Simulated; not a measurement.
# Rb, omega (AlB2-type): geometry optimisation

Level of theory: DFT, PBE, plane waves (420 eV) with PAW, scalar-relativistic.

k-point mesh 5×5×7, Fermi-Dirac smearing 0.1 eV, no spin polarisation. Cell and atoms relax.

Starting structure:

```
Rb
1.0
     7.89569    0.00000    0.00000
    -3.94784    6.83787    0.00000
     0.00000    0.00000    4.84006
Rb
3
Direct
  0.00000 0.00000 0.00000
  0.33333 0.66667 0.50000
  0.66667 0.33333 0.50000
```

Problem. What cell does the relaxation end in?

Solution. P6/mmm with a = 8.094 Å, c = 4.846 Å (c/a = 0.599); 91.64 Å³ per atom against 87.10 at the start (5.2 %).

Problem. How much energy does the relaxation gain?

Solution. 3.1 meV per atom.

The PBE relaxation behind this (3 atoms in its input) took 30 s on one thread (processor not recorded). The program was a development build.
